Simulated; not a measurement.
# ScF3 (ReO3 type): equation of state and elastic constants, part 2 of 2

Aim: the bulk modulus of ScF3 (ReO3 type) from energies at several volumes around the relaxed one, then the elastic tensor.

DFT PBE, scalar-relativistic, plane waves, PAW. The steps go on from the part before.

## (8) At 0.945 of the relaxed volume

File input.yaml:

```yaml
crystal:
  lattice:
    - [3.9871655443, 0.0, 0.0]
    - [0.0, 3.9871655443, 0.0]
    - [0.0, 0.0, 3.9871655443]
  atoms:
    - { symbol: Sc, position: [0.0, 0.0, 0.0] }
    - { symbol: F, position: [0.5, 0.0, 0.0] }
    - { symbol: F, position: [0.0, 0.0, 0.5] }
    - { symbol: F, position: [0.0, 0.5, 0.0] }
basis:
  ecutwfc: 420
  ecutrho_ratio: 4
kpoints:
  mp_grid: { grid: [8, 8, 8] }
hamiltonian:
  xc: pbe
scf:
  occupations: { method: gaussian, width: 0.05 }
output:
  forces: true
  stress: true
  eigenvalues: true
```

On the command line:

```console
$ dft run input.yaml --threads 4 --pin off --max-ram 7168MiB --backend cpu --events-out ev --progress --plain --runs-dir out
```

The program printed, cut to the lines that bear on the results:

```text
Warning: RAYON_NUM_THREADS=4 ignored (pool sized by the plan → 4); use --threads N
[...]
Pseudopotentials: kind: paw
Pseudopotential: Sc, paw, valence charge 11, recommended cutoff 420 eV (normal), Sc.paw
Pseudopotential: F, paw, valence charge 7, recommended cutoff 420 eV (normal), F.paw
Functional definition: PBE
[...]
Crystal: 4 atoms, lattice volume = 63.386 Å³
Basis set: ecut = 420 eV, 1237 PW (Γ), exchange–correlation on 54×54×54 points (8 copies of the dense FFT grid, shifted against one another)
Bands: 20, of which v1, the nominal top of the filled ones, is band 16 counted from 1 (15 counted from 0)
Symmetry: 48 space group operations
Space group: Pm-3m (ITA 221), of the structure as read, at distance tolerance 4.0e-5 Å
k-points: 35 of 512
[...]
SCF iter   1: F=—  HF=-4568.400385 eV  |F-HF|=—  |Δ(HF+E_count)|=         —  Δρ=5.81e-4  dr2=8.48e-5  ethr=1.77e-3  ⟨swp⟩=5.3  Hψ=3008  notcnv=0
[...]
SCF iter   6: F=-4568.400313 eV  HF=-4568.400313 eV  |F-HF|=1.23e-8  |Δ(HF+E_count)|=   2.32e-8  Δρ=3.41e-6  dr2=8.57e-9  ethr=3.13e-10  ⟨swp⟩=4.2  Hψ=2306  notcnv=0
[...]
SCF converged after 6 iterations
Free energy (F): -4568.400313 eV
[...]
E sigma→0 (E₀):  -4568.400313 eV
Fermi energy:    3.150147 eV
[...]
--- Forces (eV/Å), atoms counted from 1 ---
  atom   1  Sc     0.00000000     0.00000000    -0.00000000
  atom   2  F     -0.00000000    -0.00000000    -0.00000000
  atom   3  F      0.00000000     0.00000000     0.00000000
  atom   4  F      0.00000000     0.00000000    -0.00000000
[...]
--- Stress (GPa, compression-positive) ---
        5.740325       0.000000       0.000000
        0.000000       5.740325       0.000000
       -0.000000       0.000000       5.740325
  P = ⅓ Tr σ = 5.7403 GPa (57.403 kbar)
--- Band table (eV; the first three rows and the last of 35) ---
  k-point 0: bands = ["-45.8625", "-24.5454", "-24.5454", "-24.5454", "-20.1575", "-19.8952", "-19.8952", "-1.7793", "-1.7793", "-1.7793", "-0.6634", "-0.6634", "-0.6634", "-0.5992", "-0.5992", "-0.5992", "6.3723", "6.3723", "6.3723", "7.9036"]
[...]
```

Run time: 0.6 s. Hardware: 4 threads of Arm Neoverse V2, shared host; peak memory 0.35 GiB.

In short: volume 15.846 Å³/atom, pressure 5.74 GPa, mesh gap 6.44 eV.

## (9) Energy and pressure against volume

Energies have the smearing extrapolated to zero and count from the lowest point.

| volume (Å³/atom) | energy (meV/atom) | pressure (GPa) | gap (eV) |
| --- | --- | --- | --- |
| 15.846 | 15.69 | 5.74 | 6.44 |
| 16.098 | 8.07 | 4.00 | 6.36 |
| 16.433 | 1.93 | 1.89 | 6.25 |
| 16.769 | 0.00 | 0.00 | 6.14 |
| 17.104 | 1.80 | -1.70 | 6.04 |
| 17.440 | 7.05 | -3.23 | 5.93 |
| 17.943 | 20.31 | -5.22 | 5.78 |
| 18.446 | 39.52 | -6.92 | 5.63 |

volume (Å³/atom), energy (meV/atom) and a bar:
```
    15.85       15.7 ############
    16.10        8.1 ######
    16.43        1.9 #
    16.77        0.0 
    17.10        1.8 #
    17.44        7.0 #####
    17.94       20.3 ###############
    18.45       39.5 ##############################
```

## (10) The elastic tensor from strained cells

input.yaml, as its differences from that of step 8:

```diff
@@ -2,5 +2,5 @@
   lattice:
-    - [3.9871655443, 0.0, 0.0]
-    - [0.0, 3.9871655443, 0.0]
-    - [0.0, 0.0, 3.9871655443]
+    - [4.0630640146, 0.0, 0.0]
+    - [0.0, 4.0630640146, 0.0]
+    - [0.0, 0.0, 4.0630640146]
   atoms:
@@ -23 +23,4 @@
   eigenvalues: true
+elastic:
+  mode: relaxed_ion
+  stencil: two_point
```

On the command line:

```console
$ dft run input.yaml --threads 4 --pin off --max-ram 7168MiB --backend cpu --events-out ev --progress --plain --runs-dir out
```

The program printed:

```text
Warning: RAYON_NUM_THREADS=4 ignored (pool sized by the plan → 4); use --threads N
[... 9 set-up lines as earlier in the session ...]
Crystal: 4 atoms, lattice volume = 67.075 Å³
Basis set: ecut = 420 eV, 1357 PW (Γ), exchange–correlation on 60×60×60 points (8 copies of the dense FFT grid, shifted against one another)
Bands: 20, of which v1, the nominal top of the filled ones, is band 16 counted from 1 (15 counted from 0)
[... 2 set-up lines as earlier in the session ...]
k-points: 35 of 512
[... 8 set-up lines as earlier in the session ...]
SCF iter   1: F=—  HF=-4568.461363 eV  |F-HF|=—  |Δ(HF+E_count)|=         —  Δρ=4.92e-4  dr2=4.59e-5  ethr=1.77e-3  ⟨swp⟩=5.4  Hψ=3006  notcnv=0
preconditioner: auto → Resta (q_TF=auto, 2.412 Å⁻¹)  ε∞=3.1  [insulator: Δε(μ)=6.147 eV  Ē_g=16.982 eV  σ=0.050 eV  W_gap=1.00  n_scr=18 (ndim 8)  ℏωp=24.8 eV  f_vac=0.300  D(μ)=0.00/eV (n_scr^D=0)  ε∞_Penn≈3.1]
SCF iter   2: F=—  HF=-4568.462949 eV  |F-HF|=—  |Δ(HF+E_count)|=   1.59e-3  Δρ=3.07e-4  dr2=2.02e-5  ethr=1.43e-7  ⟨swp⟩=2.4  Hψ=1629  notcnv=0
SCF iter   3: F=—  HF=-4568.463034 eV  |F-HF|=—  |Δ(HF+E_count)|=   8.54e-5  Δρ=1.23e-4  dr2=6.58e-6  ethr=6.30e-8  ⟨swp⟩=2.0  Hψ=992  notcnv=0
SCF iter   4: F=—  HF=-4568.463057 eV  |F-HF|=—  |Δ(HF+E_count)|=   2.31e-5  Δρ=3.79e-5  dr2=4.15e-7  ethr=2.05e-8  ⟨swp⟩=2.4  Hψ=1214  notcnv=0
SCF iter   5: F=—  HF=-4568.463056 eV  |F-HF|=—  |Δ(HF+E_count)|=   1.65e-6  Δρ=1.05e-5  dr2=5.66e-8  ethr=1.30e-9  ⟨swp⟩=2.7  Hψ=1307  notcnv=0
SCF iter   6: F=—  HF=-4568.463056 eV  |F-HF|=—  |Δ(HF+E_count)|=  5.93e-10  Δρ=1.70e-6  dr2=1.75e-9  ethr=1.77e-10  ⟨swp⟩=2.3  Hψ=1049  notcnv=0
SCF iter   7: F=—  HF=-4568.463056 eV  |F-HF|=—  |Δ(HF+E_count)|=   3.56e-9  Δρ=4.81e-7  dr2=1.38e-10  ethr=5.46e-12  ⟨swp⟩=2.0  Hψ=1182  notcnv=0
SCF iter   8: F=—  HF=-4568.463056 eV  |F-HF|=—  |Δ(HF+E_count)|=  3.06e-10  Δρ=9.75e-8  dr2=3.79e-12  ethr=4.30e-13 (applied; sched 1.00e-12)  ⟨swp⟩=2.6  Hψ=1241  notcnv=0
SCF iter   9: F=—  HF=-4568.463056 eV  |F-HF|=—  |Δ(HF+E_count)|=  9.09e-13  Δρ=2.24e-8  dr2=1.39e-13  ethr=1.18e-14 (applied; sched 1.00e-12)  ⟨swp⟩=2.5  Hψ=1202  notcnv=0
SCF iter  10: F=-4568.463056 eV  HF=-4568.463056 eV  |F-HF|=0.00e0  |Δ(HF+E_count)|=  9.09e-13  Δρ=1.12e-9  dr2=3.84e-16  ethr=1.00e-12  ⟨swp⟩=4.0  Hψ=2191  notcnv=0
SCF 1 converged in 10 iterations: F = -4568.463056 eV  dr2 = 3.84e-16
Crystal: 4 atoms, lattice volume = 66.941 Å³
Basis set: ecut = 420 eV, 1341 PW (Γ), exchange–correlation on 60×60×60 points (8 copies of the dense FFT grid, shifted against one another)
Symmetry: 16 space group operations
k-points: 75 of 512
Initial density: handed on by an earlier stage of this run
Initial wavefunctions: those handed on with the density
[... 2 lines left out ...]
preconditioner: auto → Resta (q_TF=auto, 2.413 Å⁻¹)  ε∞=3.1  [insulator: Δε(μ)=6.140 eV  Ē_g=16.989 eV  σ=0.050 eV  W_gap=1.00  n_scr=18 (ndim 8)  ℏωp=24.9 eV  f_vac=0.301  D(μ)=0.00/eV (n_scr^D=0)  ε∞_Penn≈3.1]
[... 9 lines left out ...]
SCF 2 converged in 10 iterations: F = -4568.462797 eV  dr2 = 1.48e-14
Crystal: 4 atoms, lattice volume = 67.209 Å³
[... 2 lines left out ...]
preconditioner: auto → Resta (q_TF=auto, 2.411 Å⁻¹)  ε∞=3.1  [insulator: Δε(μ)=6.130 eV  Ē_g=16.965 eV  σ=0.050 eV  W_gap=1.00  n_scr=18 (ndim 8)  ℏωp=24.8 eV  f_vac=0.303  D(μ)=0.00/eV (n_scr^D=0)  ε∞_Penn≈3.1]
[... 9 lines left out ...]
SCF 3 converged in 10 iterations: F = -4568.462798 eV  dr2 = 2.29e-15
Symmetry: 8 space group operations
k-points: 105 of 512
[... 2 lines left out ...]
preconditioner: auto → Resta (q_TF=auto, 2.412 Å⁻¹)  ε∞=3.1  [insulator: Δε(μ)=6.144 eV  Ē_g=16.980 eV  σ=0.050 eV  W_gap=1.00  n_scr=18 (ndim 8)  ℏωp=24.8 eV  f_vac=0.302  D(μ)=0.00/eV (n_scr^D=0)  ε∞_Penn≈3.1]
[... 9 lines left out ...]
SCF 4 converged in 10 iterations: F = -4568.462949 eV  dr2 = 1.26e-15
[... 1 line left out ...]
SCF iter   1: F=—  HF=-4568.461894 eV  |F-HF|=—  |Δ(HF+E_count)|=         —  Δρ=2.87e-5  dr2=2.18e-7  ethr=7.32e-10  ⟨swp⟩=2.2  Hψ=11849  notcnv=0
SCF iter   2: F=—  HF=-4568.462949 eV  |F-HF|=—  |Δ(HF+E_count)|=   1.06e-3  Δρ=1.94e-5  dr2=1.71e-7  ethr=6.81e-10  ⟨swp⟩=3.2  Hψ=4385  notcnv=0
SCF iter   3: F=—  HF=-4568.462949 eV  |F-HF|=—  |Δ(HF+E_count)|=   2.36e-8  Δρ=9.40e-6  dr2=3.26e-8  ethr=5.35e-10  ⟨swp⟩=2.6  Hψ=3046  notcnv=0
SCF iter   4: F=—  HF=-4568.462949 eV  |F-HF|=—  |Δ(HF+E_count)|=   1.68e-9  Δρ=5.37e-6  dr2=8.55e-9  ethr=1.02e-10  ⟨swp⟩=1.8  Hψ=2185  notcnv=0
SCF iter   5: F=—  HF=-4568.462949 eV  |F-HF|=—  |Δ(HF+E_count)|=   3.13e-9  Δρ=1.28e-6  dr2=4.47e-10  ethr=2.67e-11  ⟨swp⟩=2.7  Hψ=3138  notcnv=0
SCF iter   6: F=—  HF=-4568.462949 eV  |F-HF|=—  |Δ(HF+E_count)|=  1.85e-10  Δρ=8.32e-7  dr2=2.03e-10  ethr=1.40e-12  ⟨swp⟩=1.0  Hψ=2100  notcnv=0
SCF iter   7: F=—  HF=-4568.462949 eV  |F-HF|=—  |Δ(HF+E_count)|=  7.28e-11  Δρ=4.23e-7  dr2=5.23e-11  ethr=6.35e-13 (applied; sched 1.00e-12)  ⟨swp⟩=1.0  Hψ=2100  notcnv=0
SCF iter   8: F=—  HF=-4568.462949 eV  |F-HF|=—  |Δ(HF+E_count)|=  1.64e-11  Δρ=2.61e-7  dr2=2.04e-11  ethr=1.63e-13 (applied; sched 1.00e-12)  ⟨swp⟩=1.0  Hψ=2100  notcnv=0
SCF iter   9: F=—  HF=-4568.462949 eV  |F-HF|=—  |Δ(HF+E_count)|=  8.19e-12  Δρ=9.82e-8  dr2=2.89e-12  ethr=6.38e-14 (applied; sched 1.00e-12)  ⟨swp⟩=2.0  Hψ=2327  notcnv=0
SCF iter  10: F=-4568.462949 eV  HF=-4568.462949 eV  |F-HF|=9.09e-13  |Δ(HF+E_count)|=  1.82e-12  Δρ=3.82e-9  dr2=8.13e-15  ethr=1.00e-12  ⟨swp⟩=3.1  Hψ=8968  notcnv=0
SCF 5 converged in 10 iterations: F = -4568.462949 eV  dr2 = 8.13e-15
SCF converged after 10 iterations
Free energy (F): -4568.463056 eV
Harris-Foulkes:  -4568.463056 eV  (|F-HF|=0.00e0)
Internal energy: -4568.463056 eV  (E = F + TS)
E sigma→0 (E₀):  -4568.463056 eV
Fermi energy:    2.566634 eV
--- Per-component energies (eV) ---
  E_band       = -399.222078
  E_kinetic    = 880.777370
  E_local      = -3404.619830  (includes V_loc(G=0)·N_el)
  E_nonlocal   = 296.665470
  E_hartree    = 1288.120640
  E_xc         = -344.901609
  E_vxc        = -437.387655  (∫ρ·V_xc dr)
  E_paw        = -1555.061210  (= ΣΔE_a)
  E_vpaw       = -310.905059  (= ΣTr[D̂ρ^β])
  E_aug_tail   = 0.006346  (compensation charges beyond the density's cutoff)
  E_ewald      = -1729.450234
  E_smearing   = -0.000000  (= −TS)
  E_closure    = 0.000000  (closes the sum)
  Σ components = -4568.463056   (vs F -4568.463056, Δ=0.00e0)
--- Forces (eV/Å), atoms counted from 1 ---
  atom   1  Sc     0.00000000    -0.00000000     0.00000000
  atom   2  F     -0.00000000    -0.00000000    -0.00000000
  atom   3  F      0.00000000    -0.00000000    -0.00000000
  atom   4  F      0.00000000    -0.00000000     0.00000000
  max |Σ_I F_I| component: 2.68e-29 eV/Å
--- Stress (GPa, compression-positive) ---
       -0.001847       0.000000       0.000000
       -0.000000      -0.001847       0.000000
        0.000000       0.000000      -0.001847
  P = ⅓ Tr σ = -0.0018 GPa (-0.018 kbar)
--- Band table (eV; the first three rows and the last of 35) ---
  k-point 0: bands = ["-46.6901", "-25.3218", "-25.3218", "-25.3218", "-20.4853", "-20.2309", "-20.2309", "-2.2130", "-2.2130", "-2.2130", "-1.0457", "-1.0457", "-1.0457", "-1.0217", "-1.0217", "-1.0217", "5.6387", "5.6387", "5.6387", "7.1267"]
  k-point 1: bands = ["-46.6896", "-25.3780", "-25.3212", "-25.3212", "-20.4500", "-20.2302", "-20.1552", "-2.3654", "-2.1949", "-2.1949", "-1.1778", "-1.1087", "-1.1087", "-1.0616", "-1.0284", "-1.0284", "5.6437", "5.7574", "5.7574", "7.1304"]
  k-point 2: bands = ["-46.6883", "-25.5063", "-25.3200", "-25.3200", "-20.4134", "-20.2287", "-19.9284", "-2.7948", "-2.1431", "-2.1431", "-1.4382", "-1.2832", "-1.2832", "-1.1007", "-1.0264", "-1.0264", "5.6557", "6.0424", "6.0424", "7.1391"]
  k-point 34: bands = ["-46.6792", "-25.6638", "-25.6638", "-25.6638", "-19.5715", "-19.5715", "-19.5715", "-3.5298", "-3.3904", "-3.3904", "-2.6030", "-2.6030", "-2.6030", "-0.5056", "-0.5056", "-0.5056", "7.0915", "7.0915", "7.0915", "9.7972"]
--- Elastic constants: 2 strain directions × 2 members + reference (group order 48) ---
  dense FFT box of the reference and of every strained cell: 30×30×30
  strains applied: 11, 23; error gains: componentwise 1.00 (the most a stress slope's error grows in a printed constant), spectral 1.73 (1 for all six strains in a standard setting)
  C = ∂σ_k/∂η_j (tension-positive GPa; Voigt order 11 22 33 23 13 12):
       232.446     18.212     18.212     -0.000     -0.000     -0.000
        18.212    232.446     18.212     -0.000     -0.000     -0.000
        18.212     18.212    232.446     -0.000     -0.000     -0.000
        -0.000      0.000     -0.000     18.729      0.000     -0.000
         0.000      0.000     -0.000      0.000     18.729     -0.000
         0.000      0.000     -0.000      0.000      0.000     18.729
  reference stress σ⁰ (GPa):      0.002      0.002      0.002     -0.000     -0.000      0.000
  C* (energy form; C + prestress term) asymmetry max|C*_kj − C*_jk| = 3.553e-15 GPa — a small one proves nothing (zero by symmetry where the batch's group is 432, −43m or m−3m); a large one is finite-difference/SCF noise where every solve meets its electron count
  moduli (Voigt/Reuss/Hill, GPa): K = 89.62/89.62/89.62   G = 54.08/27.96/41.02   E = 106.77   ν = 0.301
  mechanically stable: yes (min eigenvalue of sym C = 18.73 GPa)
  strain η (Voigt 11):  stress-route row diagonal C_11 = 232.45 GPa, energy-path curvature d²(F+E_count+ΔE)/dδ²/Ω₀ = 233.84 GPa
         δ    σ_11 (GPa)             F (eV)   n_scf  n_hpsi   n_pw
    -2.000e-3      -0.4676       -4568.4627974      10   32441   1341   relax 0 steps, max|allowed force component| 1.90e-30 eV/Å
     2.000e-3       0.4622       -4568.4627978      10   32047   1357   relax 0 steps, max|allowed force component| 3.67e-29 eV/Å
  strain η (Voigt 23):  stress-route row diagonal C_44 = 18.73 GPa, energy-path curvature d²(F+E_count+ΔE)/dδ²/Ω₀ = 20.36 GPa
         δ    σ_23 (GPa)             F (eV)   n_scf  n_hpsi   n_pw
    -2.000e-3      -0.0375       -4568.4629494      10   52238   1357   relax 0 steps, max|allowed force component| 2.29e-30 eV/Å
     2.000e-3       0.0375       -4568.4629494      10   43722   1357   relax 0 steps, max|allowed force component| 6.41e-31 eV/Å
```

It took 8.1 s on 4 threads of Arm Neoverse V2, shared host; peak memory 0.45 GiB.

Read off: volume 16.769 Å³/atom, pressure 0.00 GPa, gap on the mesh 6.14 eV.

The elastic tensor (GPa, Voigt order xx, yy, zz, yz, xz, xy, in the frame of the lattice vectors):

```
232.4  18.2  18.2   0.0   0.0   0.0
 18.2 232.4  18.2   0.0   0.0   0.0
 18.2  18.2 232.4   0.0   0.0   0.0
  0.0   0.0   0.0  18.7   0.0   0.0
  0.0   0.0   0.0   0.0  18.7   0.0
  0.0   0.0   0.0   0.0   0.0  18.7
```

| modulus (GPa) | Voigt | Reuss | Hill |
| --- | --- | --- | --- |
| bulk | 89.6 | 89.6 | 89.6 |
| shear | 54.1 | 27.9 | 41.0 |

Young's modulus along Cartesian directions: [100] 230, [010] 230, [001] 230, [110] 65, [101] 65, [011] 65, [111] 52 GPa.

## (11) Outcome

The summary covers parts 1 to 2.

| quantity | value |
| --- | --- |
| V0 | 16.768 Å³/atom |
| B0 | 90 GPa |
| B0′ | 4.4 |
| scatter of the fit | 0.025 meV/atom |
| C11, C12, C44 | 232, 18, 19 GPa |
| K, G, E (Hill) | 90, 41, 107 GPa |
| Poisson's ratio | 0.30 |

In words: The fitted minimum lies at 16.77 Å³/atom, and the bulk modulus is 90 GPa. One per cent of compression takes about 0.90 GPa. The gap on the mesh shrinks from 6.44 to 5.63 eV as the cell expands over this range. All eigenvalues of the tensor are positive, so the cell is mechanically stable. K/G = 2.19 lies over Pugh's 1.75, an empirical mark of ductile behaviour drawn from metals, and the universal anisotropy index of 4.68 is large. The bulk moduli from the tensor and from the fit agree within 1 %. These are values at 0 K without zero-point motion.
